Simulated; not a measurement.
**Forms of Ta4Al: one energy to predict**

All numbers below come from DFT PBE, scalar-relativistic, plane waves, PAW. All cells share a 420 eV cutoff and Γ-centred k meshes spaced about 0.3 Å⁻¹ or finer (0.25 for metals, 2π included). No spin polarisation.

All energies are static (0 K, no zero-point motion). Rows are sorted by volume; energies count from the lowest form computed. Coordination counts all near atoms (those within 1.25 times the shortest distance at each site; a plus sign parts nearer from farther groups).

| row | form | source | atoms | coordination | V (Å³/atom) | gap on mesh (eV) | ΔE (meV/atom) |
| --- | --- | --- | --- | --- | --- | --- | --- |
| 1 | I4/mmm | invented | 5 | Ta 14, Al 10+4 | 17.7 | 0 | 0 |
| 2 | Fmmm | invented | 5 | Ta 8+6, Al 8+6 | 17.8 | 0 | 35 |
| 3 | R-3m | invented | 5 | Ta 8+6, Al 8+6 | 17.9 | 0 | ? |
| 4 | I4/m | invented | 5 | Ta 12, Al 12 | 18.0 | 0 | 118 |
| 5 | I4/m | invented | 5 | Ta 14, Al 8+6 | 18.0 | 0 | 63 |

The cell of row 3:

Space group R-3m:H (No. 166). a = 4.671 Å, b = 4.671 Å, c = 14.200 Å, α = 90.00°, β = 90.00°, γ = 120.00°
| atom | site | symmetry | x | y | z |
| --- | --- | --- | --- | --- | --- |
| Ta | 6c | 3m | 0.6667 | 0.3333 | 0.7344 |
| Ta | 6c | 3m | 0.0000 | 0.0000 | 0.7976 |
| Al | 3a | -3m | 0.0000 | 0.0000 | 0.0000 |

Problem. Estimate the missing energy, and say where the row ranks.

Solution. 96 meV/atom, which puts it above row 5 and below row 4. Counting all near atoms, row 3 has Ta 8+6, Al 8+6 and the lowest form (row 1) has Ta 14, Al 10+4.

An observed structure of this formula, if there is one, may be missing.

For metals, differences of a few meV/atom aren't resolved. Spin–orbit coupling, which can matter for Ta, is left out. Cells relaxed within their symmetry can be saddle points. Some structure types and database cells were kept out of the candidates from the start, so a known form may be missing.

Wall times, where recorded: PBE cell relaxation (10 runs, 5 atoms), 10 s to 4.3 min each on one thread; PBE phonon run, 5.6 min on 3 threads. They ran on Intel Xeon at 2.7 GHz. Launch command of the longest: `dft run input.yaml --threads 3 --pin off --max-ram 7680MiB --backend cpu --events-out ev --progress --plain --runs-dir out`. Each time covers all that its run computed. The hosts were shared with other jobs. The program was a development build.
